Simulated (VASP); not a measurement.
# SnGe31 (I-43m) in VASP: further runs

The runs below take SnGe31 through relaxation of cell and atoms, with PBEsol.

All numbers are computed with VASP 6.6.1; they aren't measurements. Logs are shortened: lines on timing, memory, paths and dates and some standing lists are left out, and cuts for length are marked.

**1. The crystal as given**

Symmetry: I-43m, No. 217, cubic system. Conventional cell: a = 11.366 Å, b = 11.366 Å, c = 11.366 Å, α = 90.00°, β = 90.00°, γ = 90.00°. Sn (site symmetry -43m) has 4 Ge at 2.46 Å as nearest neighbours. Ge (site symmetry m) has 4 Ge at 2.46 Å as nearest neighbours. Ge (site symmetry -42m) is surrounded by 4 Ge at 2.46 Å. Around Ge (site symmetry 3m) lie 3 Ge at 2.46 Å and 1 Sn at 2.46 Å. Around Ge (site symmetry m) lie 4 Ge at 2.46 Å.

The cell was built by a generator and needn't be a form met in nature.

**2. Relaxation of cell and atoms, PBEsol**

INCAR

```
PREC     = Accurate       # precision mode
ENCUT    = 600            # plane-wave cutoff, eV
EDIFF    = 1E-6           # SCF threshold, eV
ISMEAR   = 0              # smearing method
SIGMA    = 0.03           # smearing width, eV
LREAL    = Auto         
LASPH    = T              # aspherical terms in the spheres
NELM     = 80             # most SCF steps
ALGO     = Normal         # electronic algorithm
ISIF     = 3              # what is computed and relaxed
LWAVE    = F              # write WAVECAR
LCHARG   = F              # write CHGCAR
GGA      = PS             # functional
IBRION   = 2              # ionic algorithm
NSW      = 90             # ionic steps
EDIFFG   = -0.01          # ionic threshold
KPAR     = 8
```

KPOINTS

```
Automatic mesh
0
Gamma
  4 4 4
```

POSCAR

```
SnGe31
1.0
    5.6830970500     -5.6830970500      5.6830970500
    5.6830970500      5.6830970500     -5.6830970500
   -5.6830970500      5.6830970500      5.6830970500
Sn Ge
1 31
Direct
    0.2500000000      0.7500000000      0.0000000000
    0.5000000000      0.5000000000      0.0000000000
    0.7500000000      0.2500000000      0.0000000000
    0.0000000000      0.7500000000      0.2500000000
    0.0000000000      0.0000000000      0.0000000000
    0.2500000000      0.5000000000      0.2500000000
    0.5000000000      0.2500000000      0.2500000000
    0.7500000000      0.7500000000      0.5000000000
    0.7500000000      0.0000000000      0.2500000000
    0.0000000000      0.5000000000      0.5000000000
    0.2500000000      0.2500000000      0.5000000000
    0.5000000000      0.7500000000      0.7500000000
    0.5000000000      0.0000000000      0.5000000000
    0.7500000000      0.5000000000      0.7500000000
    0.0000000000      0.2500000000      0.7500000000
    0.2500000000      0.0000000000      0.7500000000
    0.5000000000      0.0000000000      0.2500000000
    0.7500000000      0.7500000000      0.2500000000
    0.0000000000      0.5000000000      0.2500000000
    0.2500000000      0.0000000000      0.5000000000
    0.2500000000      0.2500000000      0.2500000000
    0.5000000000      0.7500000000      0.5000000000
    0.7500000000      0.5000000000      0.5000000000
    0.0000000000      0.0000000000      0.7500000000
    0.0000000000      0.2500000000      0.5000000000
    0.2500000000      0.7500000000      0.7500000000
    0.5000000000      0.5000000000      0.7500000000
    0.7500000000      0.0000000000      0.0000000000
    0.7500000000      0.2500000000      0.7500000000
    0.0000000000      0.7500000000      0.0000000000
    0.2500000000      0.5000000000      0.0000000000
    0.5000000000      0.2500000000      0.0000000000
```

Potentials or basis: VASP PAW PBE potentials, release 64 (Sn_d, Ge_d).

Launch:

```sh
$ cat potpaw_PBE.64/Sn_d/POTCAR potpaw_PBE.64/Ge_d/POTCAR > POTCAR
$ mpirun -np 8 vasp_std > vasp.out
```

OUTCAR:

```text
PREC = Accurate
   ENCUT = 600
   EDIFF = 1E-6
   ISMEAR = 0
   LREAL = Auto
   LASPH = T
   NELM = 80
   ISIF = 3
   GGA = PS
   IBRION = 2
   NSW = 90
   EDIFFG = -0.01

 ion  position               nearest neighbor table
   1  0.250  0.750  0.000-  17 2.46  26 2.46  30 2.46  31 2.46
   2  0.500  0.500  0.000-  18 2.46  27 2.46  31 2.46  32 2.46
   3  0.750  0.250  0.000-  19 2.46  28 2.46  29 2.46  32 2.46
   4  0.000  0.750  0.250-  18 2.46  19 2.46  20 2.46  30 2.46
   5  0.000  0.000  0.000-  21 2.46  24 2.46  28 2.46  30 2.46
   6  0.250  0.500  0.250-  19 2.46  21 2.46  22 2.46  31 2.46
[... 24 lines left out ...]
  31  0.250  0.500  0.000-   1 2.46   2 2.46   6 2.46  15 2.46
  32  0.500  0.250  0.000-   2 2.46   3 2.46   7 2.46  16 2.46

  LATTYP: Found a body centered cubic cell.
 ALAT       =    11.3661941000

  Lattice vectors:

 A1 = (   5.6830970500,  -5.6830970500,   5.6830970500)
 A2 = (   5.6830970500,   5.6830970500,  -5.6830970500)
 A3 = (  -5.6830970500,   5.6830970500,   5.6830970500)

Analysis of symmetry for initial positions (statically):
=====================================================================
 Subroutine PRICEL returns:
 Original cell was already a primitive cell.

 Routine SETGRP: Setting up the symmetry group for a
 body centered cubic supercell.

 Subroutine GETGRP returns: Found 24 space group operations
 (whereof  2 operations were pure point group operations)
 out of a pool of 48 trial point group operations.

The static configuration has the point symmetry C_1h.
 The point group associated with its full space group is T_d .

Analysis of symmetry for dynamics (positions and initial velocities):
=====================================================================
 Subroutine PRICEL returns:
 Original cell was already a primitive cell.

 Routine SETGRP: Setting up the symmetry group for a
 body centered cubic supercell.

 Subroutine GETGRP returns: Found 24 space group operations
 (whereof  2 operations were pure point group operations)
 out of a pool of 48 trial point group operations.

The dynamic configuration has the point symmetry C_1h.
 The point group associated with its full space group is T_d .

 Subroutine INISYM returns: Found 24 space group operations
 (whereof  2 operations are pure point group operations),
 and found     1 'primitive' translations

----------------------------------------------------------------------------------------

                                     Primitive cell

  volume of cell :     734.2014

  direct lattice vectors                    reciprocal lattice vectors
     5.683097050 -5.683097050  5.683097050     0.087980197  0.000000000  0.087980197
     5.683097050  5.683097050 -5.683097050     0.087980197  0.087980197  0.000000000
    -5.683097050  5.683097050  5.683097050     0.000000000  0.087980197  0.087980197

  length of vectors
     9.843412835  9.843412835  9.843412835     0.124422788  0.124422788  0.124422788

  position of ions in fractional coordinates (direct lattice)
     0.250000000  0.750000000  0.000000000
     0.500000000  0.500000000  0.000000000
     0.750000000  0.250000000  0.000000000
     0.000000000  0.750000000  0.250000000
     0.000000000  0.000000000  0.000000000
     0.250000000  0.500000000  0.250000000
[... 24 lines left out ...]
     0.250000000  0.500000000  0.000000000
     0.500000000  0.250000000  0.000000000

  ion indices of the primitive-cell ions
   primitive index   ion index
                 1           1
                 2           2
                 3           3
                 4           4
                 5           5
                 6           6
[... 24 lines left out ...]
                31          31
                32          32

----------------------------------------------------------------------------------------

 KPOINTS: Automatic mesh

Automatic generation of k-mesh.
 Grid dimensions read from file:
 generate k-points for:    4    4    4

 Generating k-lattice:

  Cartesian coordinates                     Fractional coordinates (reciprocal lattice)
     0.021995049  0.000000000  0.021995049     0.250000000  0.000000000  0.000000000
     0.021995049  0.021995049  0.000000000     0.000000000  0.250000000  0.000000000
[... 39 lines left out ...]
   ENCUT  =  600.0 eV  44.10 Ry    6.64 a.u.  19.66 19.66 19.66*2*pi/ulx,y,z
   NELM   =     80;   NELMIN=  2; NELMDL= -5     # of ELM steps
   EDIFF  = 0.1E-05   stopping-criterion for ELM
   LREAL  =      T    real-space projection
   EDIFFG = -.1E-01   stopping-criterion for IOM
   NSW    =     90    number of steps for IOM
   IBRION =      2    ionic relax: 0-MD 1-quasi-New 2-CG
   NFREE  =      1    steps in history (QN), initial steepest desc. (CG)
   ISIF   =      3    stress and relaxation
   ISYM   =      2    0-nonsym 1-usesym 2-fastsym
   POTIM  = 0.5000    time-step for ionic-motion
   TEBEG  =    0.0;   TEEND  =   0.0 temperature during run
   PSTRESS=    0.0 pullay stress
   NELECT =     448.0000    total number of electrons
   NUPDOWN=      -1.0000    fix difference up-down
   EMIN   =  10.00;   EMAX   =-10.00  energy-range for DOS
   EFERMI =   0.00;   METHOD = LEGACY
   ISMEAR =     0;   SIGMA  =   0.03  broadening in eV -4-tet -1-fermi 0-gaus
   EFERMI_NEDOS =   21; number of points for ismear=-14 and -15
   IALGO  =     38    algorithm
   IMIX   =      4    mixing-type and parameters
     AMIX     =   0.40;   BMIX     =  1.00
     AMIX_MAG =   1.60;   BMIX_MAG =  1.00
  volume/ion in A,a.u.               =      22.94       154.83
  Fermi-wavevector in a.u.,A,eV,Ry     =   1.388553  2.623985 26.233110  1.928079
  Thomas-Fermi vector in A             =   2.512668
   LORBIT       =      0    0 simple, 1 ext, 2 COOP (PROOUT), +10 PAW based schemes
   GGA     = PS    functional components
   LHFCALC =     F    Hartree Fock is set to
   AEXX    =    0.0000 exact exchange contribution
   IVDW    =     0    specifies the selected vdW correction
   LEPSILON=     F    determine dielectric tensor
   LRPA    =     F    only Hartree local field effects (RPA)
 conjugate gradient relaxation of ions
 non-spin polarized calculation
 Gauss-broadening in eV      SIGMA  =   0.03
  energy-cutoff  :      600.00
  volume of cell :      734.20
 maximum number of plane-waves:     24563
 NGX is ok and might be reduce to    80
   NGX = 39   NGY = 39   NGZ = 39

--------------------------------------- Ionic step        1  -------------------------------------------

 number of electron     447.9999662 magnetization

 Free energy of the ion-electron system (eV)
  ---------------------------------------------------
  ext. energy  EPLUGINS =         0.00000000
  ---------------------------------------------------
  free energy    TOTEN  =      -156.68183734 eV

  energy without entropy =     -156.68094110  energy(sigma->0) =     -156.68138922

------------------------ aborting loop because EDIFF is reached ----------------------------------------

  FORCE on cell =-STRESS in cart. coord.  units (eV):
  Direction    XX          YY          ZZ          XY          YZ          ZX
  --------------------------------------------------------------------------------------
  -------------------------------------------------------------------------------------
  Total        4.2157807      4.2157807      4.2157807     -0.0000000     -0.0000000     -0.0000000
  in kB        9.1996941      9.1996941      9.1996941     -0.0000000     -0.0000000     -0.0000000
  external PRESSURE =       9.1996941 kB  Pullay stress =       0.0000000 kB
[... 119 lines left out ...]
--------------------------------------- Ionic step        3  -------------------------------------------

 number of electron     447.9999762 magnetization

 E-fermi :   4.6775     XC(G=0):  -9.9860

 val. band max:        4.6078909387   @ k =   0.2500   0.0000   0.0000
 cond. band min:       4.6784686975   @ k =   0.5000   0.5000   0.5000
 fundamental gap:      0.0705777588
 Fermi energy:         4.6774710107

 k-point     1 :       0.0000    0.0000    0.0000
  band No.  band energies     occupation
      1     -20.0889      2.00000
      2     -20.0889      2.00000
      3     -20.0889      2.00000
      4     -20.0870      2.00000
      5     -20.0870      2.00000
      6     -20.0870      2.00000
[... 1901 lines left out ...]
    235       7.2409      0.00000
    236       7.2409      0.00000
 [bands above 236 left out]

------------------------ aborting loop because EDIFF is reached ----------------------------------------

  FORCE on cell =-STRESS in cart. coord.  units (eV):
  Direction    XX          YY          ZZ          XY          YZ          ZX
  --------------------------------------------------------------------------------------
  -------------------------------------------------------------------------------------
  Total       -3.5599034     -3.5599034     -3.5599034      0.0000000      0.0000000      0.0000000
  in kB       -7.5898701     -7.5898701     -7.5898701      0.0000000      0.0000000      0.0000000
  external PRESSURE =      -7.5898701 kB  Pullay stress =       0.0000000 kB
[... 47 lines left out ...]
  FREE ENERGIE OF THE ION-ELECTRON SYSTEM (eV)
  ---------------------------------------------------
  free  energy   TOTEN  =      -157.0057956261 eV

  energy  without entropy=     -157.0044531834  energy(sigma->0) =     -157.00512440

[... ionic steps 4 to 16 ...]

--------------------------------------- Ionic step       17  -------------------------------------------

 number of electron     447.9999923 magnetization

------------------------ aborting loop because EDIFF is reached ----------------------------------------
[... 127 lines left out ...]
--------------------------------------- Ionic step       19  -------------------------------------------

 number of electron     447.9999919 magnetization

 Free energy of the ion-electron system (eV)
  ---------------------------------------------------
  ext. energy  EPLUGINS =         0.00000000
  ---------------------------------------------------
  free energy    TOTEN  =      -157.08415940 eV

  energy without entropy =     -157.08274263  energy(sigma->0) =     -157.08345102

 E-fermi :   4.8118     XC(G=0): -10.0445

 val. band max:        4.7270169445   @ k =   0.2500   0.0000   0.0000
 cond. band min:       4.8167042700   @ k =   0.0000   0.0000   0.0000
 fundamental gap:      0.0896873254
 Fermi energy:         4.8117722950

 k-point     1 :       0.0000    0.0000    0.0000
  band No.  band energies     occupation
      1     -19.9973      2.00000
      2     -19.9915      2.00000
      3     -19.9915      2.00000
      4     -19.9915      2.00000
      5     -19.9911      2.00000
      6     -19.9911      2.00000
[... 1901 lines left out ...]
    235       7.3887      0.00000
    236       7.3887      0.00000
 [bands above 236 left out]

------------------------ aborting loop because EDIFF is reached ----------------------------------------

  FORCE on cell =-STRESS in cart. coord.  units (eV):
  Direction    XX          YY          ZZ          XY          YZ          ZX
  --------------------------------------------------------------------------------------
  -------------------------------------------------------------------------------------
  Total       -0.0509306     -0.0509306     -0.0509306      0.0000000      0.0000000     -0.0000000
  in kB       -0.1099358     -0.1099358     -0.1099358      0.0000000      0.0000000     -0.0000000
  external PRESSURE =      -0.1099358 kB  Pullay stress =       0.0000000 kB
[... 47 lines left out ...]
  FREE ENERGIE OF THE ION-ELECTRON SYSTEM (eV)
  ---------------------------------------------------
  free  energy   TOTEN  =      -157.0841594001 eV

  energy  without entropy=     -157.0827426315  energy(sigma->0) =     -157.08345102

 reached required accuracy - stopping structural energy minimisation
```

It took 2.2 h on 8 MPI ranks of Intel Xeon Platinum 8559C (Emerald Rapids), shared host; peak memory 2 GiB.

What came out:

- Free energy: -157.0842 eV
- Relaxed volume: 23.20 Å³/atom
- Relaxed cell: a = 9.879 Å, b = 9.879 Å, c = 9.879 Å, α = 109.47°, β = 109.47°, γ = 109.47°
- Space group after relaxing (to 0.05 Å): I-43m (No. 217)
- Energy gained by relaxing: 12.6 meV/atom
- Ionic steps: 19
- Pressure after relaxing: 0.0 GPa
- Band gap on the k mesh: none (metal or under the smearing width)

Step by step:
| step | energy change (eV) | largest force (eV/Å) | pressure (GPa) | volume (Å³) |
| --- | --- | --- | --- | --- |
| 1 | 0.0000 | 1.5690 | 0.92 | 734.20 |
| 2 | -0.3140 | 0.4285 | -0.48 | 748.29 |
| 3 | -0.3240 | 0.2114 | -0.76 | 751.47 |
| 4 | -0.3798 | 0.1452 | 0.07 | 741.32 |
| 5 | -0.3816 | 0.1360 | 0.22 | 739.10 |
| 6 | -0.3969 | 0.0565 | 0.11 | 740.68 |
| 7 | -0.4003 | 0.0217 | 0.00 | 741.68 |
| 8 | -0.4004 | 0.0226 | 0.01 | 741.84 |
| 9 | -0.4004 | 0.0237 | -0.07 | 741.89 |
| 10 | -0.4006 | 0.0226 | 0.07 | 740.82 |
| 11 | -0.4006 | 0.0227 | 0.09 | 741.20 |
| 12 | -0.4012 | 0.0189 | 0.03 | 741.35 |
| 13 | -0.4016 | 0.0172 | 0.02 | 741.48 |
| 14 | -0.4020 | 0.0201 | 0.02 | 741.75 |
| 15 | -0.4020 | 0.0242 | -0.04 | 741.84 |
| 16 | -0.4021 | 0.0212 | 0.01 | 741.50 |
| 17 | -0.4022 | 0.0193 | 0.03 | 741.25 |
| 18 | -0.4024 | 0.0110 | 0.04 | 741.54 |
| 19 | -0.4023 | 0.0089 | -0.01 | 742.25 |

Final structure:
```cif
data_structure
_symmetry_space_group_name_H-M 'P 1'
_symmetry_Int_Tables_number 1
_cell_length_a 9.8793
_cell_length_b 9.8793
_cell_length_c 9.8793
_cell_angle_alpha 109.471
_cell_angle_beta 109.471
_cell_angle_gamma 109.471
_cell_volume 742.25
loop_
_atom_site_label
_atom_site_type_symbol
_atom_site_fract_x
_atom_site_fract_y
_atom_site_fract_z
_atom_site_occupancy
Sn1 Sn 0.25000 0.75000 0.00000 1
Ge1 Ge 0.50154 0.49763 0.00000 1
Ge2 Ge 0.75000 0.25000 0.00000 1
Ge3 Ge 0.99763 0.75000 0.25154 1
Ge4 Ge 0.99763 0.00154 0.00000 1
Ge5 Ge 0.25000 0.49763 0.25154 1
Ge6 Ge 0.50237 0.25392 0.25237 1
Ge7 Ge 0.75000 0.75000 0.50000 1
Ge8 Ge 0.75392 0.00237 0.25237 1
Ge9 Ge 0.99846 0.49846 0.49608 1
Ge10 Ge 0.25000 0.25000 0.50000 1
Ge11 Ge 0.50154 0.75000 0.74763 1
Ge12 Ge 0.50237 0.00237 0.50392 1
Ge13 Ge 0.74608 0.49846 0.74846 1
Ge14 Ge 0.99846 0.24608 0.74846 1
Ge15 Ge 0.25000 0.00154 0.74763 1
Ge16 Ge 0.51298 0.01298 0.26298 1
Ge17 Ge 0.74869 0.75000 0.25101 1
Ge18 Ge 0.99899 0.49899 0.24768 1
Ge19 Ge 0.25000 0.00101 0.49869 1
Ge20 Ge 0.25000 0.24869 0.25101 1
Ge21 Ge 0.50101 0.75000 0.49869 1
Ge22 Ge 0.75131 0.50232 0.50131 1
Ge23 Ge 0.99899 0.99768 0.74899 1
Ge24 Ge 0.00232 0.25131 0.50131 1
Ge25 Ge 0.25000 0.75000 0.73702 1
Ge26 Ge 0.49768 0.49899 0.74899 1
Ge27 Ge 0.74869 0.00101 0.00000 1
Ge28 Ge 0.75131 0.25131 0.75232 1
Ge29 Ge 0.98702 0.75000 0.00000 1
Ge30 Ge 0.25000 0.48702 0.00000 1
Ge31 Ge 0.50101 0.24869 0.00000 1
```

Levels at points of the mesh, in eV from the Fermi level:
| k point | band 221 | band 222 | band 223 | band 224 | band 225 | band 226 | band 227 | band 228 |
| --- | --- | --- | --- | --- | --- | --- | --- | --- |
| (0.00, 0.00, 0.00) | -1.35 | -0.19 | 0.00 | 0.00 | 0.00 | 0.65 | 0.65 | 0.65 |
| (0.50, 0.00, 0.00) | -1.70 | -1.50 | -0.43 | -0.32 | 1.01 | 1.11 | 1.45 | 1.46 |
| (0.50, 0.50, 0.50) | -1.41 | -1.26 | -1.26 | -1.26 | 0.01 | 0.01 | 0.01 | 0.20 |

Caveat: the PAW data sets were made with another functional, which shifts forces and pressure a little.

(Part 1 of 2 ends here.)
